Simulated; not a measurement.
Method: DFT PBE, scalar-relativistic, plane waves, PAW. Settings: cutoff 420 eV, Γ-centred meshes spaced at most about 0.3 Å⁻¹, and about 0.25 Å⁻¹ or finer for metals (2π included), Gaussian smearing. No spin polarisation in the final relaxations.

Each of these unrelaxed guesses is relaxed in cell and atoms within its symmetry. A guess keeps its type if space group and coordination stay and the shape of the cell changes little (axis ratios within about 15 %, angles within 6°); the volume may change.

1. CdO

```
CELL_PARAMETERS angstrom
-1.34410 2.32805 2.90325
1.34410 -2.32805 2.90325
1.34410 2.32805 -2.90325
ATOMIC_POSITIONS crystal
Cd 0.75000 0.75000 0.00000
Cd 0.25000 0.25000 0.00000
O 0.33333 0.00000 0.33333
O 0.66667 0.00000 0.66667
```

2. Si

```
CELL_PARAMETERS angstrom
0.00000 3.36971 5.43447
1.62638 0.00000 5.43447
1.62638 3.36971 0.00000
ATOMIC_POSITIONS crystal
Si 0.81733 0.81733 0.18267
Si 0.06733 0.06733 0.43267
Si 0.18267 0.18267 0.81733
Si 0.43267 0.43267 0.06733
```

3. Li

```
CELL_PARAMETERS angstrom
4.55572 -2.61584 0.00000
4.55572 2.61584 0.00000
-3.98425 0.00000 9.13805
ATOMIC_POSITIONS crystal
Li 0.47339 0.00697 0.95957
Li 0.77892 0.69191 0.27158
Li 0.99303 0.52661 0.04043
Li 0.30809 0.22108 0.72842
Li 0.99326 0.00674 0.50000
Li 0.00910 0.50216 0.51293
Li 0.49784 0.99090 0.48707
Li 0.48044 0.51956 0.00000
```

**Question.** Which keep their type?

**Answer.** Guess 2 keeps its type.

```csv
guess,kept,start group,end group,V start (Å³/atom),V end,"b/a and c/a, end over start",nearest neighbours start,nearest neighbours end
1,no,Immm,Immm,9.1,14.1,"1.06, 0.85","Cd 6, O 1","Cd 6, O 6"
2,yes,Fddd,Fddd,14.9,18.6,"0.94, 0.91",Si 4,Si 4
3,no,C2,Im-3m,27.2,20.2,-,Li 5/6,Li 8
```

Neighbours count within 15 % of an atom's shortest distance; end groups are read at 0.02 Å (0.05 Å in metals).

Cells relaxed within their symmetry can be saddle points.

In counts of neighbours, a slash parts the counts of unlike sites.

Time and hardware: 3 of the runs behind this (PBE cell relaxation) took 49 s to 2.4 min of wall time each, on one thread of various Arm Neoverse and Intel Xeon processors. Launch command: `dft run input.yaml --threads 1 --pin off --max-ram 2560MiB --backend cpu --events-out ev --progress --plain --runs-dir out`. The hosts were shared with other jobs. The program was a development build.
